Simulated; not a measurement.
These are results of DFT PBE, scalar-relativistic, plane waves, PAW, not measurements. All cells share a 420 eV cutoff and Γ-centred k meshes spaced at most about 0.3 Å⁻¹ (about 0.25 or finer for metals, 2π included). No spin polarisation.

Each guess is relaxed in cell and atoms at zero pressure, on a coarse mesh first where it starts far from rest and then on a converged one. The steps can't lower the symmetry of the start, but it can rise. Energies are static (0 K, no zero-point motion).

Two unrelaxed guesses for Sr4NbO:

A.

```xyz
6
Lattice="3.4498 0.0000 0.0000 0.0000 3.4498 0.0000 0.0000 0.0000 13.2341" Properties=species:S:1:pos:R:3 pbc="T T T"
Sr    1.7249    1.7249    2.3950
Sr    0.0000    0.0000    8.6346
Sr    0.0000    0.0000    4.5995
Sr    1.7249    1.7249   10.8391
Nb    1.7249    1.7249    6.6171
O     0.0000    0.0000    0.0000
```

B.

```xyz
6
Lattice="4.3938 0.0000 0.0000 0.0000 4.3938 0.0000 0.0000 0.0000 6.7334" Properties=species:S:1:pos:R:3 pbc="T T T"
Sr    2.1969    0.0000    4.8086
Sr    0.0000    2.1969    1.9248
Sr    2.1969    0.0000    1.9248
Sr    0.0000    2.1969    4.8086
Nb    2.1969    2.1969    3.3667
O     0.0000    0.0000    0.0000
```

Task: Do they relax into the same structure? If not, which is lower?

Result: No. A ends lower, by 0.38 eV/atom. A: P4/mmm at 26.3 Å³/atom → P4/mmm at 29.6 Å³/atom; B: P4/mmm at 21.7 Å³/atom → P4/mmm at 31.5 Å³/atom. Counting Nb or Sr atoms around O (for each partner element, those within 1.25 times its shortest distance or 1.15 times the sum of covalent radii, where it is the nearest in units of that sum or under 1.3), the end of A and the end of B both have O 8. End of A. Conventional cell: a = 3.388 Å, c = 15.447 Å. Sr on its first site is surrounded by 4 O at 2.85 Å, 1 Sr at 3.09 Å and 4 Sr at 3.39 Å; Nb is surrounded by 4 Nb at 3.39 Å and 8 Sr at 3.46 Å; O has 8 Sr at 2.85 Å and 4 O at 3.39 Å; 1 more site not described. End of B. Conventional cell: a = 5.104 Å, c = 7.258 Å. Sr is surrounded by 2 O at 3.05 Å, 2 Nb at 3.22 Å, 1 Sr at 3.32 Å, 4 Sr at 3.61 Å and 1 Sr at 3.93 Å; Nb is surrounded by 8 Sr at 3.22 Å; O is surrounded by 8 Sr at 3.05 Å.

Ends held by symmetry can be saddle points. A magnetic state wasn't ruled out in cells without spin, among them P4/mmm at 29.6 Å³/atom, P4/mmm at 31.5 Å³/atom.
